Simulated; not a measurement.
**A substitution in LaB6**

Method: PBE, scalar-relativistic; spin polarisation where moments were expected; PAW, 420 eV, Gaussian smearing of 0.05 eV.

LaB6 was relaxed to zero pressure in the CaB6-type structure.

It takes space group Pm-3m (No. 221, cubic). Conventional cell: a = 4.155 Å, b = 4.155 Å, c = 4.155 Å, α = 90.00°, β = 90.00°, γ = 90.00°. Around La (site symmetry m-3m) lie 24 B at 3.05 Å. B (site symmetry 4mm) is surrounded by 5 B at 1.66 to 1.76 Å. Neighbours are those within 15 % of a site's shortest distance, so a longer bond may be listed from one end only.

Results for LaB6: a (Å) 4.155, V (Å³/atom) 10.25, shortest unlike bond (Å) 3.05, gap (eV) metal, largest moment (μB) 0.00, moments none (spin off), B0 (GPa) 174, E_f (eV/atom) -0.56.

Task: All La is replaced by Gd and the cell relaxed again in the same space group. What comes out?

Result: GdB6: a (Å) 4.113, V (Å³/atom) 9.94, shortest unlike bond (Å) 3.02, gap (eV) metal, largest moment (μB) 6.76, moments parallel, B0 (GPa) 168, E_f (eV/atom) -0.46.

The volume changes by −3.0 %, or −1.0 % in mean length, and the shortest unlike bond by -0.03 Å. The bulk modulus goes from 173.6 to 168.0 GPa. The formation energy moves by 0.10 eV/atom, so LaB6 is the more strongly bound against its own elements. From La to Gd the volume falls from 10.25 to 9.94 Å³/atom, 0.14 % in length per added proton. This is the lanthanide contraction: the added 4f electrons screen the growing nuclear charge poorly, so the outer shells shrink.

The magnetic order is the one that the runs kept or chose among a few; it needn't be the lowest. Without a U the 4f levels of Gd lie too near the Fermi level. The heavy elements are treated without spin–orbit coupling. E_f is the formation energy from the elements run alike, at 0 K, without zero-point energy; it is good to about 0.01 eV/atom as a calculation, less where an element has an open f shell.

All runs used the PAW datasets of the set soft_2.

Time and hardware: 16 of the runs behind this (inputs of 7 atoms) took 2.7 to 15 s of wall time each (median 3.9 s), on 4 threads of Arm Neoverse V1 or Intel Xeon 6975P-C (Granite Rapids). For example: PBE relaxation (14 runs), 2.7 to 4.9 s each; PBE single point, 15 s. Launch command: `dft run input.yaml --threads 4 --pin off --max-ram 8192MiB --backend cpu --events-out ev --progress --plain --runs-dir out`. Each time covers all that its run computed. The hosts were shared, and the program was a development build.
